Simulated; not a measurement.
## What DFT gives for CrGa₇N₈

```xyz
16
Lattice="0.0000 4.4997 4.4997 4.4997 0.0000 4.4997 4.4997 4.4997 0.0000" Properties=species:S:1:pos:R:3 pbc="T T T"
Cr    0.0000    0.0000    0.0000
Ga    2.2498    2.2498    0.0000
Ga    2.2498    0.0000    2.2498
Ga    4.4997    2.2498    2.2498
Ga    0.0000    2.2498    2.2498
Ga    2.2498    4.4997    2.2498
Ga    2.2498    2.2498    4.4997
Ga    4.4997    4.4997    4.4997
N     1.1249    1.1249    1.1249
N     3.3747    3.3747    1.1249
N     3.3747    1.1249    3.3747
N     5.6246    3.3747    3.3747
N     1.1249    3.3747    3.3747
N     3.3747    5.6246    3.3747
N     3.3747    3.3747    5.6246
N     5.6246    5.6246    5.6246
```

Single point with r2SCAN, with U_eff = 6.51 eV on Cr d (all-electron-ortho-atomic projectors), collinear spin. Cutoff 500 eV, PAW datasets, 5×5×5 Γ-centred k mesh, fermi-dirac filling (width 0.0105 eV). The cell carries a charge of -1 e on a uniform background.

Magnetic state (reached from a saved solution, and it need not be the lowest): Cr1 up.

Problem. Where is the largest force?

Solution. The largest is on N11 (and as large on other atoms): 2.88 eV/Å, components (-1.74, 1.62, -1.62). It makes 178° with the line to a nearest neighbour, Cr1 at 1.95 Å, pointing away from it.

Problem. What is the character of the valence top and the conduction bottom?

Solution. Within 0.7 eV of the edges, the states project mainly on N p (56 %) and Cr d (31 %) below the gap and on N s (41 %) and Ga s (34 %) above it.

Problem. Metal or insulator? Give the gap.

Solution. The gap on the k mesh is 0.05 eV; the mesh may miss the band edges, so the true gap of this level can be smaller.

Problem. What do density and ELF say about some of the short contacts?

Solution. Cr–N at 1.95 Å: least valence density 0.74 e/Å³ and ELF 0.20 there. Ga–N at 1.95 Å: least valence density 0.73 e/Å³ and ELF 0.39 there. Both are smooth PAW fields, read partly inside the augmentation spheres.

Origin: a cell with a point defect, so it need not be a known compound. Caveats: the state breaks the symmetry of the cell; an odd or shifted mesh can miss the band edges, so this level's true gap may be smaller; atoms or cell far from equilibrium; charged cell with a uniform background.

Timing: the run behind this (16 atoms in its input) took 4.6 min on 2 threads (processor not recorded). The program was a development build.
